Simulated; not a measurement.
The calculation used DFT PBE, scalar-relativistic, plane waves, PAW. The screen uses 420 eV, coarse Γ-centred meshes (up to 0.6 Å⁻¹ on the start cell), Gaussian smearing of 0.15 eV, tolerances of 0.08 eV/Å and 0.8 GPa and 16 steps at most, with the symmetry of each start kept. No spin polarisation. Energies are free energies per atom, good to about 0.1 eV/atom between metallic cells, end volumes are rough, and groups of ends are read at 0.1 Å.

Two trial cells of InBiSe4, not yet relaxed:

A.

```yaml
crystal:
  lattice:
    - [-2.93271, 3.24373, 5.16383]
    - [2.93271, -3.24373, 5.16383]
    - [2.93271, 3.24373, -5.16383]
  atoms:
    - { symbol: In, position: [0.00000, 0.50000, 0.50000] }
    - { symbol: Bi, position: [0.00000, 0.00000, 0.00000] }
    - { symbol: Se, position: [0.70312, 0.62369, 0.54940] }
    - { symbol: Se, position: [0.29688, 0.84628, 0.92058] }
    - { symbol: Se, position: [0.92570, 0.37631, 0.07942] }
    - { symbol: Se, position: [0.07430, 0.15372, 0.45060] }
```

B.

```yaml
crystal:
  lattice:
    - [-4.21587, 4.21587, 2.76668]
    - [4.21587, -4.21587, 2.76668]
    - [4.21587, 4.21587, -2.76668]
  atoms:
    - { symbol: In, position: [0.00000, 0.00000, 0.00000] }
    - { symbol: Bi, position: [0.50000, 0.50000, 0.00000] }
    - { symbol: Se, position: [0.50000, 0.17245, 0.67245] }
    - { symbol: Se, position: [0.50000, 0.82755, 0.32755] }
    - { symbol: Se, position: [0.17245, 0.50000, 0.67245] }
    - { symbol: Se, position: [0.82755, 0.50000, 0.32755] }
```

**Question.** Does the order of the two change on relaxation?

**Answer.** As given, B is lower by 1.06 eV/atom. Relaxed, A is lower by 0.44 eV/atom, so the order turns round. A goes from I222 at 32.7 Å³/atom to I222 at 39.5 Å³/atom and gains 1.74 eV/atom. B goes from I4/mmm at 32.8 Å³/atom to I4/mmm at 37.8 Å³/atom and gains 0.25 eV/atom. The closest pair in A goes from In–Se at 2.16 Å to Bi–Se at 2.63 Å. The closest pair in B goes from Bi–Se at 2.76 Å to Se–Se at 2.37 Å. At the end: counting Se atoms around Bi and In (those within 1.25 times the shortest such distance or 1.15 times the sum of covalent radii, 1.27 where that leaves under three; a plus sign parts nearer from farther groups; the shortest distance is added where it exceeds 1.18 times the sum of covalent radii), A has In 4, Bi 4 and B has In 8+8 from 4.1 Å, Bi 4. B holds Se–Se pairs (shortest 2.37 Å); in A the shortest Se–Se distance is 4.01 Å. The lowest end among all the guesses of this search lies 0.18 eV/atom under the better of the two.

Weakly bound directions are ill-defined at this level, which has no dispersion term (I222), and this can change margins and order among such cells. Spin–orbit coupling, which can matter for Bi, is left out.

Of two of the runs behind this (PBE cell relaxation; inputs of 6 atoms), the shorter needed 63 s of wall time and the longer 71 s, on one thread of Intel Xeon Platinum 8259CL (Skylake/Cascade Lake). Launch command: `dft run input.yaml --threads 1 --pin off --max-ram 2560MiB --backend cpu --events-out ev --progress --plain --runs-dir out`. The hosts were shared, and the program was a development build.
